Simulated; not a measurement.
Is this Al₃Cu structure a true minimum?

It was reached by relaxing an invented guess, and it needn't be the stable form of this composition.

Method: DFT PBE, scalar-relativistic, plane waves, PAW. Plane waves to 420 eV, a k mesh through Γ of 6×4×6 on the computed 16-atom cell and Gaussian smearing (0.10 eV); no spin polarisation.

The cell below (16 atoms, space group Pnma (No. 62)) is relaxed within its symmetry.

```yaml
crystal:
  lattice:
    - [6.35033, 0.00000, 0.00000]
    - [0.00000, 7.64460, 0.00000]
    - [0.00000, 0.00000, 5.15113]
  atoms:
    - { symbol: Al, position: [0.32318, 0.54271, 0.34259] }
    - { symbol: Al, position: [0.32318, 0.95729, 0.34259] }
    - { symbol: Al, position: [0.17682, 0.04271, 0.84259] }
    - { symbol: Al, position: [0.17682, 0.45729, 0.84259] }
    - { symbol: Al, position: [0.49013, 0.25000, 0.07891] }
    - { symbol: Al, position: [0.00987, 0.75000, 0.57891] }
    - { symbol: Al, position: [0.67682, 0.45729, 0.65741] }
    - { symbol: Al, position: [0.67682, 0.04271, 0.65741] }
    - { symbol: Al, position: [0.82318, 0.54271, 0.15741] }
    - { symbol: Al, position: [0.82318, 0.95729, 0.15741] }
    - { symbol: Al, position: [0.50987, 0.75000, 0.92109] }
    - { symbol: Al, position: [0.99013, 0.25000, 0.42109] }
    - { symbol: Cu, position: [0.12505, 0.75000, 0.05375] }
    - { symbol: Cu, position: [0.37495, 0.25000, 0.55375] }
    - { symbol: Cu, position: [0.87495, 0.25000, 0.94625] }
    - { symbol: Cu, position: [0.62505, 0.75000, 0.44625] }
```

For the test it was strained at random (σ = 1.5 % a component), the atoms were moved at random (σ = 0.15 Å), and all was relaxed again on a coarse 4×4×4 mesh (in the run’s order of axes) with 0.20 eV smearing, with no symmetry imposed.

Question: Does it come back?

Answer: It returns, within 1 meV/atom of the unmoved cell on that mesh and with the same symmetry when read at 0.1 Å (P2_1/c at 0.01 Å, so small strains and shifts remain). No instability shows in this cell; modes of other wave vectors, which need another repeat, aren't tested.

Wall times with 16 atoms in the input, where recorded: PBE single point, 14 s; PBE cell relaxation (2 runs), 2.7 to 3.1 min each. They ran on one thread of Intel Xeon 6975P-C (Granite Rapids). Launch command: `dft run input.yaml --threads 1 --pin off --max-ram 2560MiB --backend cpu --events-out ev --progress --plain --runs-dir out`. This isn't a like-for-like benchmark. The hosts were shared, and the program was a development build.
